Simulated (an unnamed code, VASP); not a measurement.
# Al14N13 (Al_N): VASP beside the unnamed code, part 3 of 3

One calculation is typed for both programs; each brings its own data sets. How far apart do they land? Of the first pair: The structure shown is the start of the unnamed-code relaxation below; VASP solves that cell, so the two are compared at the walk's first step.

VASP 6.6.1 and the unnamed code.

So far. Step 3 (VASP: single point, r2SCAN, start cell, pair 1): The run ends at a pressure of 18.03 GPa, with forces up to 11 eV/Å. Step 5 (VASP: single point, r2SCAN, pair 2): The run ends at a pressure of -0.71 GPa, with forces up to 0.25 eV/Å.

## (8) the unnamed code: single point, r2SCAN, pair 3

Level of this step: the unnamed code beside VASP: Kohn-Sham DFT, plane waves, r2SCAN (unnamed code).

A single point takes one fixed geometry, so differences don't come from the geometry; what else differs is listed under the comparison.

The cell is taken from a series of runs on this material, whose earlier steps may have relaxed, scaled, displaced or heated it; both programs get it as it stands.

input.yaml

```yaml
crystal:
  checkpoint: "../qm2.relax.run"
  host: checkpoint
basis:
  ecutwfc: 500
  xc_grid: 2
hamiltonian:
  xc: r2scan
  pseudopotentials: { kind: paw, paw: { folder: soft_1 } }
kpoints:
  mp_grid: { grid: [2, 2, 2], shift: [0.5, 0.5, 0.5] }
scf:
  occupations: { method: fermi_dirac, width: 0.01 }
  max_iter: 80
output:
  forces: true
  eigenvalues: true
  charged_corrections: { defect_position: [0.416667, 0.416667, 0.416667] }
checkpoint:
  read: "../qm2.relax.run"
  write: "../qm2.point_neutral.run"
  compress: false
  write_wavefunctions: false
  write_every: 100000
```

On the command line:

```bash
$ dft run input.yaml --threads 4 --pin off --max-ram 7536MiB --backend cpu --events-out ev --progress --plain --runs-dir out
```

Numbers of over 12 decimals in the logs are rounded to 6 here.

Output:

```text
checkpoint.read: the saved state was converged at a total charge of -2 e, and this run's is 0 e: a saved density that it takes is scaled to its electron count
[...]
Crystal: 54 atoms, lattice volume = 563.102 Å³
Basis set: ecut = 500 eV, 14331 PW (Γ), exchange–correlation on 144×144×144 points (8 copies of the dense FFT grid, shifted against one another)
[...]
max |Σ_I F_I| component: 7.21e-3 eV/Å
--- Band table (eV) ---
  k-point 0: bands = [... 103 lower, 6.8333, 6.8351, 9.1448, 9.3390, 9.3402, 11.5761, 11.6937, 11.6949, ... 13 higher]
  k-point 1: bands = [... 103 lower, 6.6930, 6.7676, 8.7435, 9.1753, 9.1780, 11.0187, 11.8868, 11.9712, ... 13 higher]
  k-point 2: bands = [... 103 lower, 6.6940, 6.7657, 8.7439, 9.1751, 9.1780, 11.0182, 11.8870, 11.9700, ... 13 higher]
  k-point 3: bands = [... 103 lower, 6.6925, 6.7686, 8.7434, 9.1754, 9.1777, 11.0187, 11.8868, 11.9718, ... 13 higher]
[key lines of the parts left out:]
SCF converged after 14 iterations
Free energy (F): -25209.211963 eV
Fermi energy:    9.183684 eV
```

Wall time 92 s (4 threads of AMD EPYC 7571, shared host); peak memory 2.6 GiB.

## (9) VASP: single point, r2SCAN, pair 3

The same cell, functional, mesh and smearing now go to VASP, with its own data sets.

INCAR

```
SYSTEM = Al14N13
PREC = Accurate
ENCUT = 580
EDIFF = 1E-06
NELM = 120
ISMEAR = -1
SIGMA = 0.01
LREAL = Auto
ALGO = Normal
METAGGA = R2SCAN
LASPH = .TRUE.
NBANDS = 144
LORBIT = 11
LWAVE = .FALSE.
LCHARG = .FALSE.
ISIF = 2
ISYM = 0
GGA_COMPAT = .FALSE.
LMIXTAU = .TRUE.
KPAR = 4
```

POSCAR

```
Al14N13
1.0
    0.0000000000      6.5541898631      6.5541898631
    6.5541898631      0.0000000000      6.5541898631
    6.5541898631      6.5541898631      0.0000000000
Al N
28 26
Direct
    0.0000782561      0.9999755147      0.9999673991
    0.0008398059      0.9998724457      0.3331506389
    0.0000372443      0.9999306243      0.6666024697
    0.0006067836      0.3330325727      0.0002413830
    0.0008473383      0.3329592993      0.3330528343
    0.0027641964      0.3340227208      0.6647590084
    0.0000701440      0.6665108894      0.9999639382
    0.0026287174      0.6647907979      0.3340111670
    0.0023459737      0.6648781576      0.6649562465
    0.3333335425      0.9999710659      0.0005463383
    0.3332645161      0.0002341241      0.3331429024
    0.3341072943      0.0026818625      0.6647831833
    0.3332262745      0.3329940146      0.0006079791
    0.3222781475      0.3219372822      0.3220694191
    0.4185522408      0.4164117915      0.4179223219
    0.3206269629      0.3201370050      0.7034790284
    0.3341332058      0.6648264631      0.0024582926
    0.3209889657      0.7021953843      0.3206511822
    0.3339691720      0.6645750194      0.6646579975
    0.6666996023      0.9999527211      0.9999384904
    0.6648554998      0.0027914064      0.3339948021
    0.6649796140      0.0024274704      0.6648084915
    0.6648750218      0.3340507234      0.0026657563
    0.7039982385      0.3200488863      0.3202103661
    0.6645966920      0.3338694046      0.6644206218
    0.6651119422      0.6648776027      0.0021937214
    0.6647333340      0.6645056611      0.3338479032
    0.6664694320      0.6663629266      0.6663115852
    0.0839948232      0.0836824637      0.0838036984
    0.0842028016      0.0838742422      0.4158636168
    0.0832569476      0.0832110379      0.7504942100
    0.0841542719      0.4157690208      0.0839876337
    0.0730412880      0.4167217154      0.4166533411
    0.0718855203      0.4166953950      0.7621099897
    0.0832828460      0.7504798081      0.0831677513
    0.0721785253      0.7616761843      0.4167358535
    0.0831464496      0.7502945564      0.7503276988
    0.4159754560      0.0838860229      0.0840646968
    0.4168003009      0.0725772327      0.4167532591
    0.4168007704      0.0713065789      0.7624943605
    0.4167555229      0.4167781551      0.0728540165
    0.4164213623      0.4164585420      0.7617871949
    0.4168756783      0.7617769273      0.0719035569
    0.4165224753      0.7613451982      0.4164893619
    0.4160914312      0.7502056489      0.7501265068
    0.7506059557      0.0832337595      0.0831555741
    0.7628113438      0.0711827432      0.4166955741
    0.7504159726      0.0830736291      0.7503247556
    0.7624797025      0.4167530906      0.0715050642
    0.7620479698      0.4163896569      0.4162713216
    0.7502638444      0.4159882664      0.7501387929
    0.7504303177      0.7503183258      0.0830381936
    0.7502405980      0.7502047599      0.4159468982
    0.7503386352      0.7502289280      0.7502036414
```

KPOINTS

```
Points of the shifted mesh
8
Reciprocal
 0.2500000000  0.2500000000  0.2500000000 1
 0.2500000000  0.2500000000  0.7500000000 1
 0.2500000000  0.7500000000  0.2500000000 1
 0.2500000000  0.7500000000  0.7500000000 1
 0.7500000000  0.2500000000  0.2500000000 1
 0.7500000000  0.2500000000  0.7500000000 1
 0.7500000000  0.7500000000  0.2500000000 1
 0.7500000000  0.7500000000  0.7500000000 1
```

PAW data sets: Al and N (PBE family, release 64).

On the command line:

```bash
$ mpirun -np 8 vasp_std
```

Output:

```text
[banner, memory and clock lines left out]
running    8 mpi-ranks, on    1 nodes
[...]
[... a notice as in an earlier step ...]

 [... a notice as in an earlier step ...]

 LDA part: xc-table for (None), standard interpolation
 POSCAR, INCAR and KPOINTS ok, starting setup
[...]
entering main loop
       N       E                     dE             d eps       ncg     rms          rms(c)
DAV:   1     0.864230582893E+03    0.86423E+03   -0.10964E+05  2304   0.152E+03
DAV:   2    -0.504241936683E+03   -0.13685E+04   -0.13058E+04  2864   0.299E+02
DAV:   3    -0.613218751623E+03   -0.10898E+03   -0.10799E+03  2728   0.921E+01
DAV:   4    -0.614969958522E+03   -0.17512E+01   -0.17438E+01  2712   0.123E+01
[...]
DAV:  21    -0.501152545567E+03   -0.32680E-03   -0.98970E-05  2464   0.404E-02    0.987E-03
DAV:  22    -0.501152553470E+03   -0.79027E-05   -0.83641E-06  2736   0.869E-03    0.451E-03
DAV:  23    -0.501152554163E+03   -0.69343E-06   -0.10608E-06  1504   0.370E-03
   1 F= -.50115255E+03 E0= -.50114282E+03  d E =-.194733E-01
```

Hardware: 8 MPI ranks of Intel Xeon Platinum 8488C (Sapphire Rapids), shared host.

Parts of OUTCAR (step 9):

```text
  Total       28.8824190     28.9124271     28.8907097     -0.4394623     -0.4142303     -0.7101049
  in kB       82.1782893     82.2636706     82.2018788     -1.2503892     -1.1785971     -2.0204405
  external PRESSURE =      82.2146129 kB  Pullay stress =       0.0000000 kB

 POSITION                                       TOTAL-FORCE (eV/Angst)
 -----------------------------------------------------------------------------------
     13.10801      6.55449      6.55454        -0.009599     -0.007630     -0.010204
      8.73689      2.18904      6.55886         0.032836      0.049733      0.934836
     10.92277      4.36928      6.55398         0.073083      0.075742      0.006626
      2.18434      0.00556      2.18674         0.041455      0.923331      0.040410
      4.36517      2.18845      2.18783        -0.582694      0.061202      0.062596
      6.54621      4.37507      2.20737         0.229041     -0.223924     -0.857101
     10.92239      6.55441      4.36890         0.076307      0.002628      0.075884
      6.54634      2.20640      4.37439         0.219105     -0.849601     -0.213884
      8.71599      4.37363      4.37311         0.922691     -0.137268     -0.140622
      6.55758      2.18831      8.73873         0.935042      0.048063      0.030908
      2.18502      4.36776      2.18581         0.054296     -0.596238      0.052982
      4.37469      6.54692      2.20738        -0.221569      0.226489     -0.874875
      2.18649      2.18801      4.36653         0.062642      0.059508     -0.586320
      4.22094      4.22318      4.22231        -1.360465     -1.397159     -1.372410
[...]
-----------------------------------------------------------------------------------
    total drift:                               -0.072551     -0.051094     -0.058540

  FREE ENERGIE OF THE ION-ELECTRON SYSTEM (eV)
  ---------------------------------------------------
  free  energy   TOTEN  =      -501.1525541633 eV

  energy  without entropy=     -501.1330808972  energy(sigma->0) =     -501.14281753

[... 1 part as in an earlier step ...]
```

The run ends at a pressure of 8.22 GPa, with forces up to 2.6 eV/Å.

## (10) Differences

Forces on 10 of the 54 atoms, those with the largest forces and the largest differences (eV/Å; atoms numbered as in POSCAR):

```
atom         unnamed x, y, z            VASP x, y, z
Al14  -1.360, -1.397, -1.371  -1.360, -1.397, -1.372
Al16    1.588, 1.555, -1.243    1.588, 1.556, -1.243
Al18    1.581, -1.259, 1.564    1.581, -1.259, 1.564
Al24    -1.238, 1.570, 1.587    -1.238, 1.571, 1.587
 N34   -1.018, -0.276, 0.887   -1.028, -0.283, 0.896
 N36   -1.009, 0.887, -0.279   -1.019, 0.895, -0.287
 N40   -0.291, -1.027, 0.915   -0.298, -1.036, 0.924
 N43   -0.284, 0.890, -1.004   -0.291, 0.898, -1.014
 N47   0.914, -1.041, -0.289   0.923, -1.051, -0.295
 N49   0.885, -0.276, -1.026   0.894, -0.283, -1.036
```

The forces differ by 5.0 meV/Å r.m.s., which is 0.8 % of the r.m.s. force of 0.612 eV/Å (both taken over all components).

## (11) Summary of results

```json
{
  "r.m.s. force difference (single point, r2SCAN, start cell, pair 1)": "0.65 % of the r.m.s. force",
  "r.m.s. force difference (single point, r2SCAN, pair 2)": "6.4 meV/Å",
  "r.m.s. force difference (single point, r2SCAN, pair 3)": "0.82 % of the r.m.s. force"
}
```

In words: The r.m.s. force difference is 6.4 meV/Å (single point, r2SCAN, pair 2), within the 12 meV/Å picked in this series as the mark of a large difference. 1 further pair of this series is not shown here. How closely two codes agree says nothing of how well the functional describes the real material.

[Lines on the potential files, build, host, timing and source positions are cut from VASP's logs without a mark.]

[Logs are printed without paths, hosts, clocks, repeated set-up lines and the standing remarks that a program may print on its own settings, such as how far it seeks lower states.]

[Hosts, paths, dates, database ids (printed as entryN), source tags and the programs' standing remarks are cut or masked in the printed files.]

[VASP runs that did not converge can be left out without a line of their own.]
